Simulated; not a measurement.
## Na₃Sb: frozen-core PAW against all-electron methods

```
Sb Na
1.0
     0.00000    3.76775    3.76775
     3.76775    0.00000    3.76775
     3.76775    3.76775    0.00000
Sb Na
1 3
Direct
  0.00000 0.00000 0.00000
  0.50000 0.50000 0.50000
  0.25000 0.25000 0.25000
  0.75000 0.75000 0.75000
```

Atoms are numbered in the order listed.

The structure comes from a relaxation in the same program, started in the D03 type, and has space group Fm-3m. Whether it is a known phase or the ground state wasn't checked.

No spin–orbit coupling, which matters for the heavy atoms here.

Levels of theory: DFT, PBE, PAW with the program's default frozen-core files, scalar-relativistic; DFT, PBE, all-electron LAPW, scalar-relativistic.

For PAW: a Γ-centred 8×8×8 k mesh, Fermi–Dirac smearing of 0.05 eV, cutoff 420 eV, no spin polarisation. LAPW targets a basis error of 0.5 meV/atom. The runs share mesh, smearing and spin set-up. Plane-wave (PAW) pressures include the program's estimate of the Pulay term.

Stress and pressure are positive in compression.

Levels count from the top of the valence band.

PAW results:

```
                      quantity     PAW
                pressure (GPa)    0.00
                 band gap (eV)   0.393
highest filled level at X (eV)  -0.897
  lowest empty level at X (eV)   0.742
highest filled level at K (eV)  -0.714
  lowest empty level at K (eV)   1.487
```

Question: What does full-potential LAPW give for the same quantities?

Answer: 
```
                      quantity    LAPW
                pressure (GPa)    0.02
                 band gap (eV)   0.395
highest filled level at X (eV)  -0.896
  lowest empty level at X (eV)   0.743
highest filled level at K (eV)  -0.713
  lowest empty level at K (eV)   1.488
```

Of two timed runs behind this (inputs of 4 atoms), the shorter took 24 s of wall time and the longer 29 s, on one thread (processor not recorded). The program was a development build.
